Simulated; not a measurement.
# Sb started on a Ga site next to Ga started in the widest void in zincblende GaSb, 65 atoms, charge −1

All numbers come from an electronic-structure code (PAW, plane waves, no spin–orbit coupling) at the single k point (¼, ¼, ¼) without its symmetry partners. The atoms were relaxed with PBEsol in a fixed cell; other functionals are single points on those atoms unless said otherwise. The valence top and gap of the host come from its small cell on a dense mesh, with the band extrema sought between the mesh points, lined up by the mean potential, PBEsol gap 0.00 eV, r²SCAN gap 0.48 eV. The charge correction uses an assumed dielectric constant of 15.7.

Cell: a = 12.227 Å, b = 12.227 Å, c = 12.227 Å, α = 90.00°, β = 90.00°, γ = 90.00°.

Nearest atoms after relaxation, from the placed atom (for vacancies from the middle of the vacant sites): Ga at 2.81 Å, Sb at 2.87 Å, Sb at 2.98 Å, Sb at 2.98 Å, Sb at 2.98 Å.

Chemical potentials μ are those of reference phases of the elements at zero temperature by the same functional (the usual solids, diamond for C, grey Sn, and the molecules H2, N2, O2, F2, Cl2, Br2 and S8).

```tsv
functional	E(defect) − E(host) − Σ nμ + q·E_VBM (eV)	monopole (eV)	alignment (eV)	formation energy at E_F = VBM (eV)	moment (μB)	wall time, shared host
PBEsol	3.86	0.11	-0.18	3.79	0 (no spin)	5.8 s on NVIDIA GB200 (relaxation)
r²SCAN	5.34	0.11	-0.18	5.27	0 (no spin)	5.7 s on NVIDIA GB200
```

**Question.** How does the monopole term follow by hand for this cubic cell?

**Answer.** q²·α·e²/(4πε₀)/(2εL) with the Madelung constant α = 2.837 and e²/4πε₀ = 14.40 eV·Å: 1 × 2.837 × 14.40 / (2 × 15.7 × 12.227) = 0.11 eV.

r²SCAN one-electron levels near the gap (the ten most localised at most), from the host's valence top, not corrected for the charge's images:

```tsv
level (eV)	spin	filling	atoms sharing it	element of the atom with most weight
0.39	both	2.00	18.1	Sb
```

The charge may sit partly in a band of the host, at the cell's one k point and not at the band edge; then the formation energy is too high and the charge correction doesn't apply as it stands.

The runs had no spin polarisation though PBEsol leaves holes or close levels at the Fermi level; a state of higher spin may be lower.

All elements are taken at their own reference at once; growth conditions shift these energies, within the limits that competing phases set.

One k point and a cell of this size can leave errors of several tenths of an eV in such numbers.
